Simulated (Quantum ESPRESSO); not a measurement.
# KF (Carobbiite): from the cell to the phonon bands, part 4 of 5

Wanted: phonon bands, density of states and zone-centre response of KF (Carobbiite).

Quantum ESPRESSO 7.5; DFT LDA, scalar-relativistic, plane waves, PseudoDojo norm-conserving pseudopotentials.

So far. Step 9 (Zone-centre analysis): The rule moves no optical mode by more than 0.1 cm⁻¹. Step 12 (Modes along a direction of q (1 0 0)): The field moves one mode, from 211 to 340 cm⁻¹; the others stay.

**15. Zone-centre response, volume × 0.97**

Contents of ph.in:

```
phonons
&INPUTPH
  prefix = 'x'
  outdir = './tmp'
  fildyn = 's.dyn'
  tr2_ph = 1.0d-18
  epsil  = .true.
/
0.000000000000 0.000000000000 0.000000000000
```

The run is started by

```bash
$ OMP_NUM_THREADS=1 mpirun -n 4 ph.x -nk 4 -in ph.in > ph.out
```

Output:

```text
[banners, grids, parts of the stress and lines that vanish by symmetry left out]
[banner, memory and clock lines left out]
Program PHONON v.7.5

     ./tmp/x.save/

     IMPORTANT: XC functional enforced from input :
     Exchange-correlation= PW
                           (   1   4   0   0   0   0   0)
     Any further DFT definition will be discarded
     Please, verify this is what you really want

     G-vector sticks info

     Reading collected, re-writing distributed wavefunctions in ./tmp/

     Number and degeneracy of irreps per q-point
       N         xq(1)         xq(2)         xq(3)   N irreps
       1   0.000000000   0.000000000   0.000000000       2
        3   3

     Calculation of q =    0.0000000   0.0000000   0.0000000

     phonons

     bravais-lattice index     =            2
     lattice parameter (alat)  =       9.6492  a.u.
     unit-cell volume          =     224.6048 (a.u.)^3
     number of atoms/cell      =            2
     number of atomic types    =            2
     kinetic-energy cut-off    =      92.0000  Ry
     charge density cut-off    =     368.0000  Ry
     convergence threshold     =      1.0E-18
     beta                      =       0.7000
     number of iterations used =            4
     Exchange-correlation= PW
                           (   1   4   0   0   0   0   0)

     celldm(1)=    9.64924  celldm(2)=    0.00000  celldm(3)=    0.00000
     celldm(4)=    0.00000  celldm(5)=    0.00000  celldm(6)=    0.00000

     crystal axes: (cart. coord. in units of alat)
               a(1) = ( -0.5000  0.0000  0.5000 )
               a(2) = (  0.0000  0.5000  0.5000 )
               a(3) = ( -0.5000  0.5000  0.0000 )

     reciprocal axes: (cart. coord. in units 2 pi/alat)
               b(1) = ( -1.0000 -1.0000  1.0000 )
               b(2) = (  1.0000  1.0000  1.0000 )
               b(3) = ( -1.0000  1.0000 -1.0000 )

     Atoms inside the unit cell:

     Cartesian axes

     site n.  atom      mass           positions (alat units)
        1  K      39.0983   tau(    1) = (    0.00000    0.00000    0.00000  )
        2  F      18.9984   tau(    2) = (   -0.50000    0.50000    0.50000  )

     Computing dynamical matrix for
                    q = (   0.0000000   0.0000000   0.0000000 )

     49 Sym.Ops. (with q -> -q+G )

     G cutoff =  867.9087  (  26717 G-vectors)     FFT grid: ( 45, 45, 45)
     number of k points=    29
                       cart. coord. in units 2pi/alat
        k(    1) = (   0.0000000   0.0000000   0.0000000), wk =   0.0039062
        k(    2) = (  -0.1250000   0.1250000  -0.1250000), wk =   0.0312500
        k(    3) = (  -0.2500000   0.2500000  -0.2500000), wk =   0.0312500
        [... further k-points left out ...]

     PseudoPot. # 1 for K  read from file:
     ./pseudo/K.upf
     Pseudo is Norm-conserving + core correction, Zval =  9.0
     Using radial grid of 2170 points,  6 beta functions with:
                l(1) =   0
                l(2) =   0
                l(3) =   1
                l(4) =   1
                l(5) =   2
                l(6) =   2

     PseudoPot. # 2 for F  read from file:
     ./pseudo/F.upf
     Pseudo is Norm-conserving + core correction, Zval =  7.0
     Using radial grid of  824 points,  5 beta functions with:
                l(1) =   0
                l(2) =   0
                l(3) =   1
                l(4) =   1
                l(5) =   2

     Mode symmetry, O_h (m-3m)  point group:

     Electric field:
     Dielectric constant
     Born effective charges as d Force / d E

     Atomic displacements:
     There are    2 irreducible representations

     Representation     1      3 modes -  To be done

     Representation     2      3 modes -  To be done

     Alpha used in Ewald sum =   2.8000

     Electric Fields Calculation

      iter #   1   av.it.:   5.9
      thresh= 1.000E-02 alpha_mix =  0.700 |ddv_scf|^2 =  1.524E-08

      iter #   2   av.it.:  12.5
      thresh= 1.234E-05 alpha_mix =  0.700 |ddv_scf|^2 =  2.389E-09

      iter #   3   av.it.:  12.1
      thresh= 4.887E-06 alpha_mix =  0.700 |ddv_scf|^2 =  1.556E-11

      iter #   4   av.it.:  12.0
      thresh= 3.945E-07 alpha_mix =  0.700 |ddv_scf|^2 =  5.644E-13

      iter #   5   av.it.:  11.6
      thresh= 7.513E-08 alpha_mix =  0.700 |ddv_scf|^2 =  7.914E-15

      iter #   6   av.it.:  12.3
      thresh= 8.896E-09 alpha_mix =  0.700 |ddv_scf|^2 =  6.366E-17

      iter #   7   av.it.:  11.6
      thresh= 7.979E-10 alpha_mix =  0.700 |ddv_scf|^2 =  2.936E-18

      iter #   8   av.it.:  11.8
      thresh= 1.713E-10 alpha_mix =  0.700 |ddv_scf|^2 =  4.792E-21

     End of electric fields calculation

          Dielectric constant in cartesian axis

          (       2.117985422       0.000000000       0.000000000 )
          (       0.000000000       2.117985422      -0.000000000 )
          (       0.000000000      -0.000000000       2.117985422 )

          Effective charges (d Force / dE) in cartesian axis without acoustic sum rule applied (asr)

           atom    1  K     Mean Z*:        1.15605
      Ex  (        1.15605        0.00000        0.00000 )
      Ey  (        0.00000        1.15605       -0.00000 )
      Ez  (        0.00000       -0.00000        1.15605 )
           atom    2  F     Mean Z*:       -1.15613
      Ex  (       -1.15613       -0.00000       -0.00000 )
      Ey  (       -0.00000       -1.15613        0.00000 )
      Ez  (        0.00000        0.00000       -1.15613 )

          Effective charges Sum: Mean:       -0.00008
             -0.00008        0.00000        0.00000
              0.00000       -0.00008       -0.00000
              0.00000       -0.00000       -0.00008

          Effective charges (d Force / dE) in cartesian axis with asr applied:
           atom    1  K     Mean Z*:        1.15609
      E*x (        1.15609        0.00000        0.00000 )
      E*y (        0.00000        1.15609       -0.00000 )
      E*z (        0.00000       -0.00000        1.15609 )
           atom    2  F     Mean Z*:       -1.15609
      E*x (       -1.15609       -0.00000       -0.00000 )
      E*y (       -0.00000       -1.15609        0.00000 )
      E*z (       -0.00000        0.00000       -1.15609 )

     Representation #   1 modes #   1   2   3

     Self-consistent Calculation

      iter #   1   av.it.:   7.0
      thresh= 1.000E-02 alpha_mix =  0.700 |ddv_scf|^2 =  7.235E-07

      iter #   2   av.it.:  12.2
      thresh= 8.506E-05 alpha_mix =  0.700 |ddv_scf|^2 =  7.509E-09

      iter #   3   av.it.:  12.9
      thresh= 8.665E-06 alpha_mix =  0.700 |ddv_scf|^2 =  6.098E-10

      iter #   4   av.it.:  12.5
      thresh= 2.469E-06 alpha_mix =  0.700 |ddv_scf|^2 =  6.078E-12

      iter #   5   av.it.:  12.6
      thresh= 2.465E-07 alpha_mix =  0.700 |ddv_scf|^2 =  1.270E-13

      iter #   6   av.it.:  12.4
      thresh= 3.564E-08 alpha_mix =  0.700 |ddv_scf|^2 =  3.777E-16

      iter #   7   av.it.:  12.1
      thresh= 1.944E-09 alpha_mix =  0.700 |ddv_scf|^2 =  1.961E-17

      iter #   8   av.it.:  12.2
      thresh= 4.429E-10 alpha_mix =  0.700 |ddv_scf|^2 =  4.570E-20

     End of self-consistent calculation

     Convergence has been achieved

     Representation #   2 modes #   4   5   6

     Self-consistent Calculation

      iter #   1   av.it.:   7.0
      thresh= 1.000E-02 alpha_mix =  0.700 |ddv_scf|^2 =  5.999E-07

      iter #   2   av.it.:  12.3
      thresh= 7.746E-05 alpha_mix =  0.700 |ddv_scf|^2 =  7.215E-08

      iter #   3   av.it.:  12.0
      thresh= 2.686E-05 alpha_mix =  0.700 |ddv_scf|^2 =  7.828E-10

      iter #   4   av.it.:  11.9
      thresh= 2.798E-06 alpha_mix =  0.700 |ddv_scf|^2 =  1.059E-12

      iter #   5   av.it.:  12.4
      thresh= 1.029E-07 alpha_mix =  0.700 |ddv_scf|^2 =  2.093E-14

      iter #   6   av.it.:  12.0
      thresh= 1.447E-08 alpha_mix =  0.700 |ddv_scf|^2 =  1.178E-16

      iter #   7   av.it.:  12.8
      thresh= 1.085E-09 alpha_mix =  0.700 |ddv_scf|^2 =  7.826E-19

     End of self-consistent calculation

     Convergence has been achieved

     Number of q in the star =    1
     List of q in the star:
          1   0.000000000   0.000000000   0.000000000

          Dielectric constant in cartesian axis

          (       2.117985422       0.000000000       0.000000000 )
          (       0.000000000       2.117985422      -0.000000000 )
          (       0.000000000      -0.000000000       2.117985422 )

          Effective charges (d Force / dE) in cartesian axis without acoustic sum rule applied (asr)

           atom    1  K     Mean Z*:        1.15605
      Ex  (        1.15605        0.00000        0.00000 )
      Ey  (        0.00000        1.15605       -0.00000 )
      Ez  (        0.00000       -0.00000        1.15605 )
           atom    2  F     Mean Z*:       -1.15613
      Ex  (       -1.15613       -0.00000       -0.00000 )
      Ey  (       -0.00000       -1.15613        0.00000 )
      Ez  (        0.00000        0.00000       -1.15613 )

          Effective charges Sum: Mean:       -0.00008
             -0.00008        0.00000        0.00000
              0.00000       -0.00008       -0.00000
              0.00000       -0.00000       -0.00008

          Effective charges (d Force / dE) in cartesian axis with asr applied:
           atom    1  K     Mean Z*:        1.15609
      E*x (        1.15609        0.00000        0.00000 )
      E*y (        0.00000        1.15609       -0.00000 )
      E*z (        0.00000       -0.00000        1.15609 )
           atom    2  F     Mean Z*:       -1.15609
      E*x (       -1.15609       -0.00000       -0.00000 )
      E*y (       -0.00000       -1.15609        0.00000 )
      E*z (       -0.00000        0.00000       -1.15609 )

     Diagonalizing the dynamical matrix

     q = (    0.000000000   0.000000000   0.000000000 )

 **************************************************************************
     freq (    1) =      -0.118250 [THz] =      -3.944393 [cm-1]
     freq (    2) =      -0.118250 [THz] =      -3.944393 [cm-1]
     freq (    3) =      -0.118250 [THz] =      -3.944393 [cm-1]
     freq (    4) =       6.800292 [THz] =     226.833310 [cm-1]
     freq (    5) =       6.800292 [THz] =     226.833310 [cm-1]
     freq (    6) =       6.800292 [THz] =     226.833310 [cm-1]
 **************************************************************************

     Mode symmetry, O_h (m-3m)  point group:

     freq (   1-   3) =         -3.9  [cm-1]   --> T_1u G_15  G_4- I
     freq (   4-   6) =        226.8  [cm-1]   --> T_1u G_15  G_4- I
```

It took 1.7 min on 4 MPI ranks of Arm Neoverse V2, shared host; 6.7 min of CPU time.

This step gave:

```
miss of the charge sum rule                                       : 8.00e-5 e
largest acoustic frequency at the zone centre before the sum rule : -3.94 cm⁻¹
highest optical zone-centre mode (no LO-TO term)                  : 226.8 cm⁻¹
lowest optical zone-centre mode                                   : 226.8 cm⁻¹
mean high-frequency dielectric constant                           : 2.118
largest Born charge in size (third of the trace)                  : 1.156 e
```

Born charge (rows field, columns displacement), before the sum rule (e), principal values of the symmetric part by kind of site:

| atom | atoms with these values | low | middle | high | mean |
| --- | --- | --- | --- | --- | --- |
| K1 | 1 | 1.16 | 1.16 | 1.16 | 1.16 |
| F2 | 1 | -1.16 | -1.16 | -1.16 | -1.16 |

In full for F2:

```
-1.16  0.00  0.00
 0.00 -1.16  0.00
 0.00  0.00 -1.16
```

High-frequency dielectric tensor:

```
2.12 0.00 0.00
0.00 2.12 0.00
0.00 0.00 2.12
```

The highest optical mode without the LO-TO term lies at 226.8 cm⁻¹.

**16. Ground state, volume × 1.03**

Contents of scf.in:

```
&CONTROL
  calculation = 'scf'
  prefix      = 'x'
  outdir      = './tmp'
  pseudo_dir  = './pseudo'
  tprnfor     = .true.
  tstress     = .true.
/
&SYSTEM
  ibrav       = 2
  celldm(1)   = 9.84422379
  nat         = 2
  ntyp        = 2
  ecutwfc     = 92.0
  occupations = 'fixed'
  nbnd        = 10
/
&ELECTRONS
  conv_thr         = 1.0d-12
  mixing_beta      = 0.7
  electron_maxstep = 100
/
ATOMIC_SPECIES
 K      39.0983  K.upf
 F      18.9984  F.upf
ATOMIC_POSITIONS crystal
 K      0.000000000   0.000000000   0.000000000
 F      0.500000000   0.500000000   0.500000000
K_POINTS automatic
 8 8 8 0 0 0
```

The run is started by

```bash
$ OMP_NUM_THREADS=1 mpirun -n 4 pw.x -nk 4 -in scf.in > scf.out
```

Output:

```text
[banners, grids, parts of the stress and lines that vanish by symmetry left out]
[banner, memory and clock lines left out]
Program PWSCF v.7.5

[...]
kinetic-energy cutoff     =      92.0000  Ry
     charge density cutoff     =     368.0000  Ry
     scf convergence threshold =      1.0E-12
[...]
Exchange-correlation= SLA  PW   NOGX NOGC
                           (   1   4   0   0   0   0   0)
[...]
48 Sym. Ops., with inversion, found
[...]
number of k points=    29
[...]
End of self-consistent calculation
[...]
highest occupied, lowest unoccupied level (ev):     1.6488    7.8760
!    total energy              =    -109.23269595 Ry
[...]
convergence has been achieved in  11 iterations
[...]
atom    1 type  1   force =     0.00000000    0.00000000    0.00000000
     atom    2 type  2   force =     0.00000000    0.00000000   -0.00000000
     Total force =     0.000000     Total SCF correction =     0.000000
[...]
total   stress  (Ry/bohr**3)                   (kbar)     P=      -12.11
[...]
XML data file, charge density, pseudopotentials, collected wavefunctions
```

Elapsed: 6 s, on 4 MPI ranks.

This step gave:

```
volume per atom   : 17.67 Å³
pressure          : -1.211 GPa
gap on the k-mesh : 6.227 eV
```

(Continued in part 5 of 5.)

[Host names and launcher messages were left out of these logs when they were recorded.]

[Logs are printed without paths, hosts, clocks, repeated set-up lines and the standing remarks that a program may print on its own settings, such as how far it seeks lower states.]

[Hosts, paths, dates, database ids (printed as entryN), source tags and the programs' standing remarks are cut or masked in the printed files.]
